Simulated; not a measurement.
Ba₃MgF₈ on the sites of the fluorite structure (relaxed group Cmmm), relaxed with r2SCAN. The symmetry is Cmmm (No. 65, orthorhombic); a = 8.090 Å, b = 11.793 Å, c = 4.352 Å in the conventional setting, 17.30 Å³ an atom. Ba has 8 F at 2.55–2.73 Å; F has 1 Mg at 2.15 Å and 1 F at 2.68 Å and 3 Ba at 2.72–2.73 Å; Ba has 8 F at 2.59–2.72 Å; F has 2 Mg at 2.54 Å and 2 Ba at 2.60 Å and 1 F at 2.61 Å; F has 4 Ba at 2.55–2.59 Å; Mg has 8 F at 2.15–2.54 Å.

```cif
data_structure
_symmetry_space_group_name_H-M 'Cmmm'
_symmetry_Int_Tables_number 65
_cell_length_a 8.0897
_cell_length_b 11.7933
_cell_length_c 4.3521
_cell_angle_alpha 90.000
_cell_angle_beta 90.000
_cell_angle_gamma 90.000
_cell_volume 415.21
loop_
_atom_site_label
_atom_site_type_symbol
_atom_site_symmetry_multiplicity
_atom_site_Wyckoff_symbol
_atom_site_fract_x
_atom_site_fract_y
_atom_site_fract_z
_atom_site_occupancy
Ba1 Ba 4 e 0.25000 0.25000 0.00000 1
F1 F 8 q 0.20756 0.88640 0.50000 1
Ba2 Ba 2 c 0.50000 0.00000 0.50000 1
F2 F 4 i 0.50000 0.61079 0.00000 1
F3 F 4 i 0.50000 0.88129 0.00000 1
Mg1 Mg 2 d 0.00000 0.00000 0.50000 1
```

3 runs of a plane-wave code on this cell differ in the functional (and in the settings that go with it). Levels are in eV from each run's valence top; v1 is the last filled band, c1 the first empty one.

Run A, mean stress +0.3 GPa (compression positive):
```tsv
point	v4	v3	v2	v1	c1	c2
Γ	-0.62	-0.48	-0.45	-0.04	7.83	9.22
Y	-0.68	-0.60	-0.44	-0.23	8.99	9.14
C₀	-0.68	-0.64	-0.45	-0.21	8.97	9.13
Z	-0.69	-0.51	-0.46	0.00	8.70	9.34
A₀	-0.73	-0.64	-0.50	-0.21	8.21	9.54
T	-0.83	-0.62	-0.45	-0.26	8.06	9.54
```

Run B, mean stress +0.4 GPa (compression positive):
```tsv
point	v4	v3	v2	v1	c1	c2
Γ	-0.62	-0.47	-0.45	-0.04	7.06	8.44
Y	-0.68	-0.59	-0.43	-0.23	8.20	8.36
C₀	-0.68	-0.63	-0.45	-0.21	8.18	8.35
Z	-0.69	-0.51	-0.46	0.00	7.92	8.55
A₀	-0.73	-0.63	-0.50	-0.21	7.43	8.75
T	-0.83	-0.61	-0.45	-0.26	7.27	8.75
```

Run C, mean stress +1.9 GPa (compression positive):
```tsv
point	v4	v3	v2	v1	c1	c2
Γ	-0.56	-0.42	-0.41	-0.03	5.20	6.54
Y	-0.61	-0.55	-0.38	-0.19	6.37	6.48
C₀	-0.62	-0.58	-0.39	-0.19	6.32	6.50
Z	-0.59	-0.46	-0.40	0.00	6.08	6.67
A₀	-0.65	-0.58	-0.46	-0.17	5.61	6.85
T	-0.74	-0.57	-0.41	-0.21	5.46	6.85
```

Question: Match the runs to PBE, HSE06, PBE0.

Answer: A is PBE0, B is HSE06, C is PBE. In order of the gap: PBE 5.20, HSE06 7.06, PBE0 7.83 eV.

(Calculated; spin-unpolarised; the phase may be known or hypothetical.)

Spin-orbit coupling is left out.

The stress of a hybrid is loosely converged in these runs.

The meshes of the hybrids are coarse, so their gaps aren't converged to the digits shown.

Wall times with 12 atoms in the input: r2SCAN relaxation, 24 s; PBE band structure, 29 s; PBE relaxation, 35 s; HSE06 single point, 62 s; PBE0 single point, 68 s. They ran on one NVIDIA H100 GPU, with 2 threads of AMD EPYC 7R13 (Zen 3). This isn't a like-for-like benchmark. The hosts were shared, so the times are rough. The program was a development build.
